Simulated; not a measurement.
## ZrIn$_{2}$Au$_{4}$, a cell with a point defect

```
CELL_PARAMETERS angstrom
-6.64603 3.12266 3.35522
3.18770 -0.19728 3.28188
3.24870 3.23231 -0.25828
ATOMIC_POSITIONS crystal
Zr 0.73489 0.25329 0.23735
In 0.98991 0.97893 0.99151
In 0.51052 0.51657 0.49066
Au 0.12275 0.37793 0.37425
Au 0.62474 0.87821 0.87889
Au 0.37007 0.12600 0.11819
Au 0.87770 0.62981 0.63522
```

Level: r2SCAN, no spin polarisation; 500 eV; 3×5×5 (shifted by 0.5, 0.5, 0.5 steps) mesh; fermi-dirac occupations (width 0.1116 eV); the program, fixed geometry.

Is it stable against the elements?

-0.19 eV an atom against the elements' usual phases (free molecules for gases, crystals otherwise, with no correction for O₂ or N₂), so it is bound against them; other compounds may still compete. Relaxing would lower it.

Metal or insulator?

It is a metal, with about 3.2 states/eV a cell as the mean within 0.25 eV of the Fermi level, mostly Zr d (34 %), In p (33 %) and Au d (15 %).

What do density and ELF say about some of the short contacts?

In–Au at 2.53 Å: least valence density 0.46 e/Å³ and ELF 0.25 there. Zr–Au at 2.64 Å: least valence density 0.44 e/Å³ and ELF 0.28 there. In–Zr at 3.15 Å: least valence density 0.16 e/Å³ and ELF 0.14 there. Both are smooth PAW fields, read partly inside the augmentation spheres.

Where is the largest force?

The largest is on In2: 2.21 eV/Å, components (0.58, 1.43, 1.59). It makes 158° with the line to a nearest neighbour, Au7 at 2.53 Å, pointing away from it.

Origin: a cell with a point defect, so it need not be a known compound. Caveats: the k mesh is coarse if the cell is a metal; atoms or cell far from equilibrium.

The run behind this (7 atoms in its input) took 99 s (wall time) on 2 threads (processor not recorded). The program was a development build.
